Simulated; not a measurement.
TaF5 with an F vacancy — gradients around a point defect

Defect: an F vacancy, cell charge +1, 47 atoms; a supercell of TaF5 (space group C2/m) built from an entry of the Crystallography Open Database (COD), with the ions relaxed around the defect (PBE).

Space group Cm (No. 8); a = 12.9689, b = 14.3678, c = 9.5462 Å, β = 129.84°.

```csv
site,Wyckoff,site symmetry,x,y,z
Ta1,2a,m,0.0846,0.0000,0.8692
Ta2,2a,m,0.6188,0.0000,0.3551
Ta3,2a,m,0.3838,0.0000,0.6443
Ta4,2a,m,0.8798,0.0000,0.1405
Ta5,4b,1,0.7487,0.2049,0.7486
Ta6,4b,1,0.2586,0.2102,0.2654
F9,2a,m,0.8007,0.0000,0.4537
F10,2a,m,0.2013,0.0000,0.5351
F11,2a,m,0.7016,0.0000,0.0486
F12,2a,m,0.4530,0.0000,0.3043
F13,2a,m,0.9168,0.0000,0.7959
F14,2a,m,0.0267,0.0000,0.1428
F15,2a,m,0.5345,0.0000,0.6587
F16,4b,1,0.6898,0.2887,0.5640
F17,4b,1,0.6885,0.7869,0.0676
F18,4b,1,0.3168,0.7915,0.9314
F19,4b,1,0.3226,0.2983,0.4426
F24,4b,1,0.1903,0.0889,0.0701
F25,4b,1,0.6811,0.0962,0.5590
F26,4b,1,0.3166,0.0998,0.4383
F27,4b,1,0.8050,0.0974,0.9307
F32,4b,1,0.5896,0.5896,0.7361
F33,4b,1,0.5718,0.0966,0.1962
F34,4b,1,0.4329,0.0959,0.8043
F35,4b,1,0.4363,0.5967,0.3020
F40,4b,1,0.4149,0.6805,0.8046
F41,4b,1,0.4138,0.1852,0.2975
F42,4b,1,0.5810,0.1920,0.6898
F43,4b,1,0.5894,0.6858,0.1947
```

One atom of each set is listed; the run and its k-mesh use a cell of 47 atoms with edges of 9.68, 9.68, 9.55 Å.

The vacancy sits at fractional position (0.3030, 0.0000, 0.9658).

Method: Kohn–Sham DFT, r2SCAN, plane waves and PAW, scalar-relativistic, 500 eV cutoff, Γ-centred 3×3×3 k-points, Fermi–Dirac smearing 0.01 eV, cell charge +1.

C_Q = eQV_zz/h, which is 24.18 MHz for Q = 1 b and V_zz = 10²¹ V/m²; η = (V_xx − V_yy)/V_zz.

Moments used: Q(181Ta) = 3170 mb. A dash for C_Q marks nuclei without such a moment.

The last gradient column comes from a run on the pure host: its own cell of 24 atoms at the same lattice, r2SCAN, 3×3×5 k-points, ions relaxed with PBE. Small differences can come from the two k-meshes. The host run has forces up to 0.5 eV/Å, so its positions are off equilibrium and its gradients hang on them.

**Question.** What gradients do the nuclei at and around the defect feel?

**Answer.** The run is not spin-polarised.

| site | atoms alike | distance (Å) | to the next image (Å) | V_zz (10²¹ V/m²) | η | C_Q (MHz) | V_zz (η) in the pure host |
| --- | --- | --- | --- | --- | --- | --- | --- |
| Ta1 | 1 | 2.35 | 8.07 | 26.1 | 0.11 | 2003 | -33.7 (0.27) |
| F12 | 1 | 2.48 | 7.71 | 3.89 | 0.26 | – | 4.64 (0.18) |
| F32 | 2 | 2.52 | 7.98 | 6.18 | 0.39 | – | 4.42 (0.40) |
| F24 | 2 | 2.57 | 7.40 | 11.84 | 0.13 | – | 11.55 (0.28) |
| F33 | 2 | 3.02 | 7.47 | 4.39 | 0.47 | – | 4.42 (0.40) |
| F18 | 2 | 3.03 | 7.40 | 4.52 | 0.35 | – | 4.47 (0.40) |
| F34 | 2 | 3.23 | 7.05 | 4.36 | 0.33 | – | 4.42 (0.40) |
| Ta2 | 1 | 3.33 | 6.82 | -31.5 | 0.29 | -2416 | -33.7 (0.27) |
| F10 | 1 | 3.42 | 6.36 | 4.86 | 0.08 | – | 4.44 (0.08) |
| Ta6 | 2 | 4.44 | 6.23 | -38.7 | 0.76 | -2970 | -34.5 (0.20) |
| F27 | 2 | 5.80 | 6.40 | 11.51 | 0.29 | – | 11.55 (0.28) |
| Ta4 | 1 | 6.07 | 6.54 | -29.6 | 0.30 | -2272 | -33.7 (0.27) |

The nearest sites are listed, then the nearest (where missing) and the farthest of each element, and those where the tensor moves most: 12 of 29 sites, with |V_zz| up to 35.0 on the others.

Against the pure host, among the host's own atoms, the gradient tensor moves most on Ta1 at 2.35 Å, by 58.3 along its most changed direction (V_zz from -33.7 to 26.1); on Ta4, the farthest listed (6.07 Å), it moves by 5.26. On Ta1 the defect's part outweighs the host's, and V_zz turns sign along the same axis.

The defect repeats with the cell of 47 atoms, so it feels its images. F27 and Ta4 lie about as near to a second image as to the first, so V_zz and η there (zeros too) aren't those beside a lone defect. A uniform background compensates the cell's charge. Without spin–orbit coupling the gradients at and beside Ta can be off by some per cent, at some sites by more. At these positions the forces reach 0.5 eV/Å with r2SCAN.

Of two timed runs behind this (inputs of 24 to 47 atoms), the shorter needed 35 s of wall time and the longer 3.4 min, on 4 threads of Arm Neoverse V1 or Arm Neoverse V2. Launch command: `dft run input.yaml --threads 4 --pin off --max-ram 8192MiB --backend cpu --events-out ev --progress --plain --runs-dir out`. The machines were shared with other jobs. The program was a development build.
